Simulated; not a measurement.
# Honeycomb SbBi monolayer in a perpendicular field, part 2 of 3

Aim: how the honeycomb SbBi monolayer screens a field along its normal, and what the field does to its bands. A positive field points along +c.

Plane-wave DFT, PBE-D3(BJ), built-in PAW (the session's first sound run).

So far. Step 2 (Relaxation): The lattice constant a goes from 4.240 to 4.178 Å.

**3. Atoms held, field 0**

A sawtooth potential applies the field, turning back in the middle of the vacuum. With the dipole correction the typed value is the field outside the slab. The induced dipole is small, so the SCF threshold is tight.

The cell differs from the one that the last finished run ended in (c 27.180 → 19.700 Å).

Contents of input.yaml:

```yaml
crystal:
  lattice:
    - [4.1778760015, 0.0, 0.0]
    - [-2.0889380007, 3.6181467511, 0.0]
    - [0.0, 0.0, 19.6997558867]
  atoms:
    - { symbol: Bi, position: [0.6666666667, 0.3333333333, 0.4568584531] }
    - { symbol: Sb, position: [0.3333333333, 0.6666666667, 0.5431415469] }
kpoints:
  mp_grid: { grid: [12, 12, 1] }
  band_path:
    path: [[0, 0, 0], [0.5, 0, 0], [0.33333333, 0.33333333, 0], [0, 0, 0]]
    npoints: 16
hamiltonian:
  xc: pbe
  dispersion: d3bj
scf:
  occupations: { method: fermi_dirac, width: 0.05 }
  convergence: { dr2_threshold: 1.0e-10 }
efield:
  axis: 3
  dipole_correction: true
  ramp_position: 0.97
  ramp_width: 0.06
  amplitude: 0
output:
  dos: { projected: true, e_range: [-6, 5] }
  bader: true
  write_potential: true
  write_density: true
  volumetric_format: npy
  elf: true
```

Launch:

```bash
> dft run input.yaml --threads 2 --pin off --max-ram 3072MiB --backend cpu --events-out ev --progress --plain --runs-dir out
```

Numbers of over 12 decimals in the logs are rounded to 6 here.

Log:

```text
[...]
Crystal: 2 atoms, lattice volume = 297.785 Å³
Basis set: ecut = 420 eV, 5711 PW (Γ)
Bands: 19, of which v1, the nominal top of the filled ones, is band 15 counted from 1 (14 counted from 0)
Symmetry: 6 space group operations
[...]
k-points: 19 of 144 (time reversal used)
[...]
SCF iter   1: F=—  HF=-18881.289514 eV  |F-HF|=—  |Δ(HF+E_count)|=         —  Δρ=8.39e-4  dr2=1.69e-2  ethr=1.77e-3  p=-0.020 e·Å  D=-1.23e-2 V/Å  ΔV_dip=0.24 eV  dr2_dipole=5.42e-3  V_vac-E_F(+/−)=4.08/3.83 eV  ⟨swp⟩=7.6  Hψ=2231  notcnv=0
efield: sawtooth ramp at fractional position 0.9700 (set: `efield.ramp_position`, or a place that a band, a saddle search or an elastic batch's reference lends), width 0.0600; the density the first Hamiltonian is built on has a dipole p = -0.020 e·Å; the dipole correction subtracts the counter field D = -1.23e-2 V/Å, which shifts the + side's vacuum level by +0.24 eV against the − side's; the planar-averaged density in the ramp window peaks in size at 8.4e-6 e/Å³
[...]
SCF iter   2: F=—  HF=-18881.296271 eV  |F-HF|=—  |Δ(HF+E_count)|=   6.76e-3  Δρ=1.50e-3  dr2=6.34e-2  ethr=5.64e-5  p=-0.061 e·Å  D=-3.70e-2 V/Å  ΔV_dip=0.73 eV  dr2_dipole=1.29e-2  V_vac-E_F(+/−)=4.28/3.55 eV  ⟨swp⟩=4.0  Hψ=930  notcnv=0
[...]
SCF iter   9: F=-18881.289535 eV  HF=-18881.289535 eV  |F-HF|=6.91e-11  |Δ(HF+E_count)|=   5.77e-9  Δρ=1.88e-7  dr2=7.76e-11  ethr=1.00e-12  p=-0.047 e·Å  D=-2.87e-2 V/Å  ΔV_dip=0.56 eV  dr2_dipole=2.30e-14  V_vac-E_F(+/−)=4.17/3.60 eV  ⟨swp⟩=3.5  Hψ=1450  notcnv=0
SCF 1 converged in 9 iterations: F = -18881.289535 eV  dr2 = 7.76e-11
[...]
NSCF: frozen V_eff on 49 k-points
efield: sawtooth ramp at fractional position 0.9700 (kept from the solve that this one continues, or follows in the run), width 0.0600; the density the first Hamiltonian is built on has a dipole p = -0.047 e·Å; the dipole correction subtracts the counter field D = -2.87e-2 V/Å, which shifts the + side's vacuum level by +0.56 eV against the − side's; the planar-averaged density in the ramp window peaks in size at 1.6e-6 e/Å³
WARN: The output density's exchange-correlation potential varies sharply where the density is thin. Do not read a vacuum level from v_tot or v_xc, or from such a field of the output density. On a cell that repeats whose density bears no net charge and no dipole along the vacuum's axis use v_es (v_loc + v_h of the components); under efield.dipole_correction with no amplitude use v_es + v_field, which holds any externa [...]
SCF converged after 9 iterations
Free energy (F): -18881.289535 eV
[...]
Internal energy: -18881.289532 eV  (E = F + TS)
E sigma→0 (E₀):  -18881.289533 eV
Entropy (-TS):   -0.000003 eV (-0.002 meV/atom)
Fermi energy:    -0.821999 eV
Dipole field:    D = -0.028669 V/Å  (p = -0.047180 e·Å, saw-weighted, corrected)
Work function:   Φ+ = 4.1664 eV   Φ− = 3.6016 eV
Levels:          The Fermi level and band energies are counted from a zero that moves with the ramp; work functions are not
[...]
--- Band table (eV; the first three rows and the last of 19) ---
  k-point 0: bands = [... 11 lower, -8.6408, -2.1917, -1.2870, -1.2870, -0.2653, 1.3812, 1.3812, 2.4371]
  k-point 1: bands = [... 11 lower, -8.6450, -2.1624, -2.0696, -1.4540, 0.3128, 1.1979, 1.5269, 2.5446]
  k-point 2: bands = [... 11 lower, -8.6813, -3.1108, -2.1052, -1.8268, 0.1512, 1.5551, 1.8033, 2.8104]
  k-point 18: bands = [... 11 lower, -9.8290, -4.7764, -3.4167, -3.2726, -0.0306, 1.9044, 1.9085, 4.9282]
--- Bader charges: 2 sites ---
  site symbol  charge [e]  shift [e]
     0     Bi      0.0673     0.0000
     1     Sb     -0.0673     0.0000
  estimated error of the sums over rays = 3.6e-4 e
```

It took 51 s on 2 threads of Arm Neoverse N1, shared host; peak memory 0.5 GiB; 60 s of CPU time.

In the SCF lines HF is the Harris–Foulkes energy and dr2 the Hartree energy of the density residual, in eV; the loop may stop once dr2 is under the threshold and the program's other checks hold. Hψ counts applications of the Hamiltonian.

This step gave:

```yaml
dipole_along_the_normal: -0.04718 e·Å
gap_along_the_path: 0.9772 eV
smallest_direct_gap_along_the_path: 1.022 eV
step_between_the_vacuum_levels: 0.5648 eV
ionisation_energy_upper_face: 4.631 eV
electron_affinity_upper_face: 3.654 eV
ionisation_energy_lower_face: 4.067 eV
gap_the_smaller_of_path_and_mesh: 0.9772 eV
```

Running mean over a fixed 2.8 Å (it still follows the layers) of the planar mean; the ramp of the sawtooth is left out. The electron's electrostatic potential energy less the Fermi level by z:

| z (Å) | electron's electrostatic potential energy less the Fermi level (eV) |
| --- | --- |
| 2.92 | 3.60 |
| 3.36 | 3.60 |
| 3.65 | 3.60 |
| 4.09 | 3.60 |
| 4.38 | 3.60 |
| 4.82 | 3.60 |
| 5.11 | 3.59 |
| 5.55 | 3.57 |
| 5.98 | 3.50 |
| 6.27 | 3.40 |
| 6.71 | 3.01 |
| 7.00 | 2.36 |
| 7.44 | 0.420 |
| 7.73 | -1.25 |
| 8.17 | -3.41 |
| 8.61 | -4.80 |
| 8.90 | -5.63 |
| 9.34 | -6.76 |
| 9.63 | -7.22 |
| 10.07 | -6.71 |
| 10.36 | -5.48 |
| 10.80 | -3.25 |
| 11.09 | -2.09 |
| 11.53 | -0.698 |
| 11.97 | 0.776 |
| 12.26 | 1.77 |
| 12.70 | 3.05 |
| 12.99 | 3.62 |
| 13.43 | 3.99 |
| 13.72 | 4.08 |
| 14.15 | 4.14 |
| 14.59 | 4.16 |
| 14.88 | 4.16 |
| 15.32 | 4.17 |
| 15.61 | 4.17 |
| 16.05 | 4.17 |
| 16.34 | 4.17 |
| 16.78 | 4.17 |

The density of states has structure finer than the step of the table below, so its rows give means over 0.25 eV, whole bins alone (the curve runs from -6 to 2.49 eV). Peaks (eV: height): -3.680: 11.7, -2.800: 2.86, -2.200: 6.11, -1.290: 4.67, 1.310: 5.67, 1.940: 5.64.

The density of states by energy, zero at the Fermi level of the run, which the smearing sets inside the gap; means over each step:

| energy (eV) | density of states (states/eV a cell) |
| --- | --- |
| -4.25 | 0 |
| -4.00 | 0.119 |
| -3.75 | 2.85 |
| -3.50 | 2.03 |
| -3.25 | 1.03 |
| -3.00 | 1.26 |
| -2.75 | 2.06 |
| -2.50 | 1.26 |
| -2.25 | 2.67 |
| -2.00 | 2.96 |
| -1.75 | 2.11 |
| -1.50 | 2.29 |
| -1.25 | 2.53 |
| -1.00 | 0.676 |
| -0.75 | 0.345 |
| -0.50 | 0.158 |
| -0.25 | 0 |
| 0.00 | 0 |
| 0.25 | 0 |
| 0.50 | 0.193 |
| 0.75 | 1.26 |
| 1.00 | 2.61 |
| 1.25 | 3.99 |
| 1.50 | 0.167 |
| 1.75 | 0.730 |
| 2.00 | 3.39 |
| 2.25 | 2.82 |

Projected DOS per atom over height of the atomic layer and energy from the Fermi level. Layers: Bi Sb from below.

Values in states/eV, 22 rows by 2 columns, each cell a mean:
```
1.22 1.11
1.31 1.15
0.09 0.10
1.51 1.79
0.70 0.76
0.04 0.04
0.00 0.00
0.02 0.03
0.17 0.19
0.73 0.87
1.04 1.27
1.21 1.41
0.98 1.10
0.90 0.87
0.54 0.53
1.08 1.07
0.63 0.63
0.00 0.00
0.00 0.00
0.00 0.00
0.00 0.00
0.00 0.00
```
Columns: height of the atomic layer (Å) from 9 to 10.7; rows upwards: energy from the Fermi level (eV) from -5.96 to 2.5.

Electronic bands along the path, in eV, zero at the Fermi level of the run, which the smearing sets inside the gap:

| point | band 12 | band 13 | band 14 | band 15 | band 16 | band 17 | band 18 | band 19 |
| --- | --- | --- | --- | --- | --- | --- | --- | --- |
| Γ | -7.82 | -1.37 | -0.47 | -0.47 | 0.56 | 2.20 | 2.20 | 3.26 |
| halfway | -7.99 | -3.11 | -1.40 | -1.34 | 0.57 | 2.62 | 2.81 | 3.90 |
| M | -8.82 | -3.69 | -2.22 | -2.01 | 0.99 | 1.68 | 2.84 | 4.36 |
| halfway | -8.88 | -3.71 | -2.66 | -2.21 | 1.32 | 2.17 | 2.45 | 4.82 |
| K | -9.01 | -3.95 | -2.59 | -2.45 | 0.79 | 2.73 | 2.73 | 5.75 |
| halfway | -8.09 | -3.13 | -2.35 | -1.28 | 1.35 | 2.02 | 2.91 | 4.17 |
| Γ | -7.82 | -1.37 | -0.47 | -0.47 | 0.56 | 2.20 | 2.20 | 3.26 |

The electronic bands as a text plot (rows in eV, shown from -8.5 to 3.3 only):

```
    3.0 |+         ++++++++++++        +  ++++++++++++++++      +
    2.5 |  +++++++++++++       ++++++++++++++             +++++
    2.0 |++++++         ++++      ++         +++   ++++++++++++++
    1.5 |                   ++++++++            +++++++++++++
    1.1 |  ++++++         ++++++    ++++  ++++++             ++
    0.6 |++      +++++++++              ++                     ++
    0.1 |
   -0.4 |***                                                 ****
   -0.9 |  ******                                         ******
   -1.4 |*************                           ****************
   -1.9 |    **      **********              ****     *** **
   -2.4 |      **           *****************       **   *
   -2.8 |        **                ****** *****  ***  ***
   -3.3 |          ***                         *******
   -3.8 |             *************************
   -4.3 |
   -4.8 |
   -5.3 |
   -5.8 |
   -6.3 |
   -6.8 |
   -7.2 |
   -7.7 |**********                                    **********
   -8.2 |          ******                        ******
         Γ                   M           K                      Γ
```

Electrostatic potential energy in the ca plane at fractional y = 0.333, with atoms of Bi within 0.2 Å of it. With pseudopotentials it is smooth inside the atoms' cores, unlike the true potential.

Ten even steps from '0' (-37 eV) to '9' (3 eV), each cell a mean:
```
99999999999999999876678899999999999999999999
99999999999999999730026899999999999999999999
99999999999999998500002799999999999999999999
99999999999999998400001799999999999999999999
99999999999999998500003799999999999999999999
99999999999999999741136899999999999999999999
99999999999999999887678899999999999999999999
99999999999999999999898888899999999999999999
99999999999999999999998877899999999999999999
99999999999999999999998878899999999999999999
99999999999999999998888888999999999999999999
```
Columns run along c (16.0 Å, from fractional 0.09 to 0.91 of the cell; values clipped at the 3rd and 97th percentile), rows up along a (4.2 Å). Atoms in or near the plane, at fractional coordinates: Bi at (0.46, 0.67).

Valence density in the ca plane at fractional y = 0.333, with atoms of Bi within 0.2 Å of it. It is the smooth field of the valence electrons, not physical close to the nuclei.

Values in e/Å³, 6 rows by 16 columns, each cell a mean:
```
0.0 0.0 0.0 0.0 0.0 0.0 0.4 1.1 0.3 0.1 0.0 0.0 0.0 0.0 0.0 0.0
0.0 0.0 0.0 0.0 0.0 0.1 1.8 5.5 0.6 0.0 0.0 0.0 0.0 0.0 0.0 0.0
0.0 0.0 0.0 0.0 0.0 0.1 1.4 4.2 0.5 0.1 0.0 0.0 0.0 0.0 0.0 0.0
0.0 0.0 0.0 0.0 0.0 0.0 0.2 0.5 0.2 0.1 0.0 0.0 0.0 0.0 0.0 0.0
0.0 0.0 0.0 0.0 0.0 0.0 0.0 0.1 0.2 0.2 0.0 0.0 0.0 0.0 0.0 0.0
0.0 0.0 0.0 0.0 0.0 0.0 0.1 0.1 0.2 0.2 0.0 0.0 0.0 0.0 0.0 0.0
```
Columns run along c (16.0 Å, from fractional 0.09 to 0.91 of the cell), rows up along a (4.2 Å). Atoms in or near the plane, at fractional coordinates: Bi at (0.46, 0.67).

ELF in the ca plane at fractional y = 0.333, with atoms of Bi within 0.2 Å of it. It is the smooth field of the valence electrons, not physical close to the nuclei.

Values, 6 rows by 16 columns, each cell a mean:
```
0.00 0.00 0.00 0.01 0.12 0.48 0.54 0.40 0.43 0.32 0.14 0.02 0.00 0.00 0.00 0.00
0.00 0.00 0.00 0.02 0.25 0.64 0.45 0.19 0.33 0.12 0.02 0.00 0.00 0.00 0.00 0.00
0.00 0.00 0.00 0.02 0.22 0.62 0.48 0.24 0.35 0.15 0.03 0.00 0.00 0.00 0.00 0.00
0.00 0.00 0.00 0.01 0.08 0.37 0.51 0.41 0.47 0.41 0.23 0.04 0.00 0.00 0.00 0.00
0.00 0.00 0.00 0.00 0.01 0.04 0.13 0.28 0.46 0.56 0.55 0.15 0.01 0.00 0.00 0.00
0.00 0.00 0.00 0.00 0.01 0.09 0.23 0.33 0.48 0.55 0.49 0.12 0.01 0.00 0.00 0.00
```
Columns run along c (16.0 Å, from fractional 0.09 to 0.91 of the cell), rows up along a (4.2 Å). Atoms in or near the plane, at fractional coordinates: Bi at (0.46, 0.67).

The gap is 0.98 eV, with the valence edge 4.63 eV and the conduction edge 3.65 eV under the upper vacuum level. Spin-orbit coupling, left out in this run, matters for the bands of elements this heavy.

**4. Single point, field 0.1 V/Å**

input.yaml: that of step 3 with these lines changed.

```diff
@@ -24,6 +24,4 @@
   ramp_width: 0.06
-  amplitude: 0
+  amplitude: 0.1
 output:
-  dos: { projected: true, e_range: [-6, 5] }
-  bader: true
   write_potential: true
@@ -31,2 +29 @@
   volumetric_format: npy
-  elf: true
```

Log:

```text
[...]
Crystal: 2 atoms, lattice volume = 297.785 Å³
Basis set: ecut = 420 eV, 5711 PW (Γ)
Bands: 19, of which v1, the nominal top of the filled ones, is band 15 counted from 1 (14 counted from 0)
Symmetry: 6 space group operations
[...]
k-points: 19 of 144 (time reversal used)
[...]
--- Band table (eV; the first three rows and the last of 19) ---
  k-point 0: bands = [... 11 lower, -8.6453, -2.1965, -1.2925, -1.2925, -0.2788, 1.3758, 1.3758, 2.1658]
  k-point 1: bands = [... 11 lower, -8.6496, -2.1665, -2.0765, -1.4594, 0.2973, 1.1927, 1.5215, 2.2726]
  k-point 2: bands = [... 11 lower, -8.6860, -3.1169, -2.1097, -1.8322, 0.1401, 1.5357, 1.7979, 2.5516]
  k-point 18: bands = [... 11 lower, -9.8342, -4.7820, -3.4251, -3.2735, -0.0361, 1.8932, 1.9012, 4.8774]
[key lines of the parts left out:]
SCF converged after 11 iterations
Free energy (F): -18881.286772 eV
Fermi energy:    -0.829368 eV
Dipole field:    D = -0.004901 V/Å  (p = -0.008066 e·Å, saw-weighted, corrected)
```

Run time: 39 s. Hardware: 2 threads; peak memory 0.48 GiB; 44 s of CPU time.

The dipole is -0.00807 e·Å, 0.0391 e·Å from its value without field, and the gap 0.974 eV.

**5. Single point, field -0.1 V/Å**

input.yaml: that of step 4 with these lines changed.

```diff
@@ -24,3 +24,3 @@
   ramp_width: 0.06
-  amplitude: 0.1
+  amplitude: -0.1
 output:
```

Log:

```text
[...]
Crystal: 2 atoms, lattice volume = 297.785 Å³
Basis set: ecut = 420 eV, 5711 PW (Γ)
Bands: 19, of which v1, the nominal top of the filled ones, is band 15 counted from 1 (14 counted from 0)
Symmetry: 6 space group operations
[...]
k-points: 19 of 144 (time reversal used)
[...]
--- Band table (eV; the first three rows and the last of 19) ---
  k-point 0: bands = [... 11 lower, -8.6380, -2.1894, -1.2834, -1.2834, -0.2543, 1.3848, 1.3848, 2.6297]
  k-point 1: bands = [... 11 lower, -8.6423, -2.1621, -2.0631, -1.4504, 0.3251, 1.2003, 1.5305, 2.7312]
  k-point 2: bands = [... 11 lower, -8.6785, -3.1068, -2.1029, -1.8232, 0.1596, 1.5659, 1.8069, 2.9611]
  k-point 18: bands = [... 11 lower, -9.8256, -4.7728, -3.4101, -3.2734, -0.0270, 1.9131, 1.9133, 4.9571]
[key lines of the parts left out:]
SCF converged after 10 iterations
Free energy (F): -18881.296205 eV
Fermi energy:    -0.816781 eV
Dipole field:    D = -0.052394 V/Å  (p = -0.086222 e·Å, saw-weighted, corrected)
```

It took 35 s on 2 threads; peak memory 0.48 GiB; 43 s of CPU time.

The dipole is -0.0862 e·Å, -0.0390 e·Å from its value without field, and the gap 0.980 eV.

**6. Single point, field 0.2 V/Å**

input.yaml: that of step 5 with these lines changed.

```diff
@@ -24,3 +24,3 @@
   ramp_width: 0.06
-  amplitude: -0.1
+  amplitude: 0.2
 output:
```

Log:

```text
[...]
Crystal: 2 atoms, lattice volume = 297.785 Å³
Basis set: ecut = 420 eV, 5711 PW (Γ)
Bands: 19, of which v1, the nominal top of the filled ones, is band 15 counted from 1 (14 counted from 0)
Symmetry: 6 space group operations
[...]
k-points: 19 of 144 (time reversal used)
[...]
--- Band table (eV; the first three rows and the last of 19) ---
  k-point 0: bands = [... 11 lower, -8.6518, -2.2038, -1.2999, -1.2999, -0.2950, 1.3685, 1.3685, 1.8517]
  k-point 1: bands = [... 11 lower, -8.6562, -2.1747, -2.0837, -1.4668, 0.2781, 1.1841, 1.5142, 1.9586]
  k-point 2: bands = [... 11 lower, -8.6925, -3.1251, -2.1162, -1.8397, 0.1262, 1.5031, 1.7906, 2.2526]
  k-point 18: bands = [... 11 lower, -9.8415, -4.7895, -3.4354, -3.2764, -0.0435, 1.8795, 1.8914, 4.8018]
[key lines of the parts left out:]
SCF converged after 11 iterations
Free energy (F): -18881.287925 eV
Fermi energy:    -0.838969 eV
Dipole field:    D = 0.018926 V/Å  (p = 0.031146 e·Å, saw-weighted, corrected)
```

It took 37 s on 2 threads; peak memory 0.49 GiB; 44 s of CPU time.

The dipole is 0.0311 e·Å, 0.0783 e·Å from its value without field, and the gap 0.970 eV.

**7. Single point, field -0.2 V/Å**

input.yaml: that of step 6 with these lines changed.

```diff
@@ -24,3 +24,3 @@
   ramp_width: 0.06
-  amplitude: 0.2
+  amplitude: -0.2
 output:
```

Log:

```text
[...]
Crystal: 2 atoms, lattice volume = 297.785 Å³
Basis set: ecut = 420 eV, 5711 PW (Γ)
Bands: 19, of which v1, the nominal top of the filled ones, is band 15 counted from 1 (14 counted from 0)
Symmetry: 6 space group operations
[...]
k-points: 19 of 144 (time reversal used)
[...]
--- Band table (eV; the first three rows and the last of 19) ---
  k-point 0: bands = [... 11 lower, -8.6371, -2.1896, -1.2818, -1.2818, -0.2457, 1.3865, 1.3865, 2.3637]
  k-point 1: bands = [... 11 lower, -8.6414, -2.1654, -2.0574, -1.4487, 0.3344, 1.1998, 1.5322, 2.4588]
  k-point 2: bands = [... 11 lower, -8.6776, -3.1048, -2.1025, -1.8215, 0.1655, 1.5691, 1.8086, 2.7095]
  k-point 18: bands = [... 11 lower, -9.8242, -4.7710, -3.4054, -3.2761, -0.0253, 1.9158, 1.9194, 4.9639]
[key lines of the parts left out:]
SCF converged after 10 iterations
Free energy (F): -18881.306779 eV
Fermi energy:    -0.813696 eV
Dipole field:    D = -0.076105 V/Å  (p = -0.125243 e·Å, saw-weighted, corrected)
```

Run time: 30 s. Hardware: 2 threads; peak memory 0.48 GiB.

The dipole is -0.125 e·Å, -0.0781 e·Å from its value without field, and the gap 0.983 eV.

**8. Single point, field 0.35 V/Å**

input.yaml: that of step 7 with these lines changed.

```diff
@@ -24,4 +24,6 @@
   ramp_width: 0.06
-  amplitude: -0.2
+  amplitude: 0.35
 output:
+  dos: { projected: true, e_range: [-6, 5] }
+  bader: true
   write_potential: true
@@ -29 +31,2 @@
   volumetric_format: npy
+  elf: true
```

Log:

```text
[...]
Crystal: 2 atoms, lattice volume = 297.785 Å³
Basis set: ecut = 420 eV, 5711 PW (Γ)
Bands: 19, of which v1, the nominal top of the filled ones, is band 15 counted from 1 (14 counted from 0)
Symmetry: 6 space group operations
[...]
k-points: 19 of 144 (time reversal used)
[...]
k-point 1: bands = [... 11 lower, -8.6697, -2.1946, -2.0955, -1.4818, 0.2402, 1.1572, 1.4385, 1.4994]
  k-point 2: bands = [... 11 lower, -8.7061, -3.1415, -2.1302, -1.8547, 0.0993, 1.3830, 1.7758, 1.8001]
  k-point 18: bands = [... 11 lower, -9.8563, -4.8045, -3.4546, -3.2844, -0.0586, 1.8539, 1.8720, 4.6234]
--- Bader charges: 2 sites ---
  site symbol  charge [e]  shift [e]
     0     Bi      0.0290     0.0000
     1     Sb     -0.0290     0.0000
  estimated error of the sums over rays = 3.3e-4 e
[key lines of the parts left out:]
SCF converged after 11 iterations
Free energy (F): -18881.297027 eV
Fermi energy:    -0.857844 eV
Dipole field:    D = 0.054869 V/Å  (p = 0.090295 e·Å, saw-weighted, corrected)
```

Elapsed: 45 s, on 2 threads; peak memory 0.49 GiB; 64 s of CPU time.

The dipole is 0.0903 e·Å, 0.137 e·Å from its value without field, and the gap 0.963 eV.

(Part 2 of 3 ends here.)

[Logs are printed without paths, hosts, clocks, repeated set-up lines and the standing remarks that a program may print on its own settings, such as how far it seeks lower states.]

[Hosts, paths, dates, database ids (printed as entryN), source tags and the programs' standing remarks are cut or masked in the printed files.]

[Maps of the electrostatic potential energy from the program leave out the sawtooth potential of an applied field or a dipole correction, so their vacuum need not be flat; planar profiles and work functions include it.]

[The density of states shown here was stored with 400 of the rows of the run's finer table, so its peaks can read low, often by over a quarter, or be missed, and its means over a window can be off by a tenth or more.]
